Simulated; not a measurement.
A crystal relaxed with r2SCAN in a plane-wave code has space group P4/mmm (No. 123) and a = 4.367 Å, c = 6.175 Å.

```tsv
atom	site	x	y	z
Se	1a	0.0000	0.0000	0.0000
Ca	1b	0.0000	0.0000	0.5000
Xx	1d	0.5000	0.5000	0.5000
Ca	1c	0.5000	0.5000	0.0000
```

With r2SCAN the gap is 2.15 eV and direct, at Γ. The HSE06 gap is direct at Γ: 2.58 eV. A second conduction valley, at M, lies only 39 meV higher, so their order isn't settled. Meshes: r2SCAN 6×6×4, HSE06 4×4×4. r2SCAN's ε∞ is 5.5 along all three axes, to this precision.

Q: Which element is Xx?
A. S
B. O
C. Te

A: C. Xx is Te: Ca₂TeSe, ordered on the rocksalt lattice (P4/mmm) with 4 atoms a cell. Around Se lie 6 Ca at 3.09 Å; around Ca lie 2 Se at 3.09 Å and 4 Te at 3.09 Å; around Te lie 6 Ca at 3.09 Å; around Ca lie 2 Te at 3.09 Å and 4 Se at 3.09 Å.

No spin polarisation and no zero-point or thermal motion; the cell was built from a prototype and may be hypothetical.

Spin-orbit coupling is left out, which matters wherever the heavy atoms make up the band edges.

The meshes of the hybrids are coarse, so their gaps aren't converged to the digits shown.

Cost: 7 timed runs behind this (inputs of 4 atoms) took 14 s to 5.5 min of wall time each (median 49 s), on 2 threads (processor not recorded). Among them: r2SCAN single point, 18 s; r2SCAN relaxation, 49 s; HSE06 single point, 3.3 min. Each time covers all that its run computed. The program was a development build.
